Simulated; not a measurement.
Computed with DFT PBE, scalar-relativistic, plane waves, PAW. Settings of the last relaxation (10-atom cell): 420 eV, 12×12×12 k points, Gaussian smearing of 0.02 eV, no spin polarisation.

The zero of energy is the elements' standard structures at the same level (O₂ as a molecule); no fitted shifts are applied.

Problem. Find a candidate trigonal wide-gap insulator with formula Be3Zn2O5, with a gap near 3.2 eV, a formation energy near −1.72 eV/atom and a density near 5.15 g/cm³, in a cell of 10 atoms.

Solution. Be3Zn2O5, space group R-3m (No. 166). Be on a site of symmetry 3m is surrounded by 6 O at 1.88–1.90 Å; around Be on a site of symmetry -3m lie 6 O at 1.88 Å; Zn has 6 O at 2.11 Å; O on a site of symmetry 3m has 3 Be at 1.88 Å and 3 Zn at 2.11 Å; 2 more sites not described.

Space group R-3m:H (No. 166). a = 2.755 Å, b = 2.755 Å, c = 35.004 Å, α = 90.00°, β = 90.00°, γ = 120.00°
| atom | site | symmetry | x | y | z |
| --- | --- | --- | --- | --- | --- |
| Be | 6c | 3m | 0.0000 | 0.0000 | 0.6966 |
| Be | 3b | -3m | 0.6667 | 0.3333 | 0.8333 |
| Zn | 6c | 3m | 0.3333 | 0.6667 | 0.7649 |
| O | 6c | 3m | 0.6667 | 0.3333 | 0.7252 |
| O | 3a | -3m | 0.0000 | 0.0000 | 0.0000 |
| O | 6c | 3m | 0.3333 | 0.6667 | 0.8621 |

- Volume per atom: 7.67 Å³
- Density: 5.15 g/cm³
- Energy over the elements: −1.718 eV/atom
- Gap on the 12×12×12 mesh of the 10-atom cell: 3.20 eV

It was reached by relaxing an invented guess, and it needn't be the stable form of this composition. Other answers may fit too; this one was computed.

Kohn–Sham gaps at this level usually fall short of measured ones. Symmetry constrained the relaxation, so the result can be a saddle point.

Wall times with 10 atoms in the input, where recorded: PBE single point, 24 s; PBE cell relaxation (2 runs), 3.3 to 3.7 min each. They ran on one thread of Intel Xeon at 2.5 GHz (Skylake/Cascade Lake). Launch command: `dft run input.yaml --threads 1 --pin off --max-ram 2560MiB --backend cpu --events-out ev --progress --plain --runs-dir out`. This isn't a like-for-like benchmark. The hosts were shared, and the program was a development build.
